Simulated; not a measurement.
# A free-standing layer: TePtSe (1T layer)

A guessed layer is relaxed in its plane on PAW files, symmetry kept. The start:

```
Pt Se Te
1.0
     3.72640    0.00000    0.00000
    -1.86320    3.22716    0.00000
     0.00000    0.00000   22.00000
Pt Se Te
1 1 1
Cartesian
  0.0000 0.0000 11.0000
  0.0000 2.1514 12.6440
  1.8632 1.0757 9.3560
```

All numbers are r²SCAN results (scalar-relativistic) from the program, with a Γ-centred 9×9×1 k mesh, Fermi–Dirac smearing of 0.02 eV, no spin polarisation. Methods: LAPW: all electrons, basis error target 1 meV/atom; PAW: frozen-core files, cutoff 500 eV.

The relaxation takes a 9×9×1 mesh and no images along the normal. Single points take 16 Å of vacuum and a dipole correction. Whether the layer is stable against distortions or other structures wasn't tested.

Spin–orbit coupling is left out, which matters for the heavy atoms. The PAW files were made under PBE. Where bands touch without spin–orbit coupling, it can open a gap.

Q: What geometry does it relax to?

A: a = 3.850 Å, 2.714 Å between the outer atoms, shortest distance 2.576 Å. LAPW, relaxing on from there, ends at a = 3.850 Å. The cell:
```
Pt Se Te
1.0
     3.84960    0.00000    0.00000
    -1.92480    3.33386    0.00000
     0.00000    0.00000   18.71440
Pt Se Te
1 1 1
Direct
  0.00000 0.00000 0.50293
  0.33333 0.66667 0.57252
  0.66667 0.33333 0.42748
```

Q: What are its gap and its levels against the vacuum?

A: LAPW: gap 1.16 eV, valence top 5.88 eV below the vacuum level of the top face, vacuum step 0.88 eV. PAW: gap 1.16 eV, valence top 5.88 eV below the vacuum level of the top face, vacuum step 0.88 eV.

Q: How does its energy compare with the elements (Pt fcc, Se trigonal Se, Te trigonal Te)?

A: It lies at -0.388 eV/atom by LAPW and -0.387 eV/atom by PAW. The functional lacks long-range dispersion, which matters for the layered or molecular reference states.

Q: A field of 0.3 V/Å is applied along the normal, atoms held. What follows?

A: LAPW finds an induced dipole of 0.1101 e·Å a cell (PAW 0.1100), that is 5.17 Å for 4πα over the area, against 2.71 Å between the outer atoms; the gap is 1.16 eV (PAW 1.15 eV).

Q: Both vectors of the plane are scaled by 0.97, heights and fractions held. What does LAPW give?

A: The energy rises by 41.2 meV/atom, the mean stress in the plane is 5.5 N/m (positive in compression), and the sheet is: gap 1.02 eV, valence top 5.69 eV below the vacuum level of the top face, vacuum step 0.87 eV. Read as harmonic, ΔE/(A·ε²) = C11 + C12 ≈ 170 N/m with the atoms clamped, a rough figure, since a strain of this size isn't harmonic.

Q: Both vectors of the plane are scaled by 1.03, heights and fractions held. What does LAPW give?

A: The energy rises by 34.3 meV/atom, the mean stress in the plane is -4.0 N/m (positive in compression), and the sheet is: gap 1.20 eV, valence top 6.03 eV below the vacuum level of the top face, vacuum step 0.88 eV. Read as harmonic, ΔE/(A·ε²) = C11 + C12 ≈ 140 N/m with the atoms clamped, a rough figure, since a strain of this size isn't harmonic.

Timing: 10 timed runs behind this (inputs of 3 atoms) took 51 s to 5.3 min of wall time each (median 3.8 min), on one thread of Arm Neoverse V1. Launch command: `dft run input.yaml --threads 1 --pin off --max-ram 3584MiB --backend cpu --events-out ev --progress --plain --runs-dir out`. The hosts were shared with other jobs. The program was a development build.
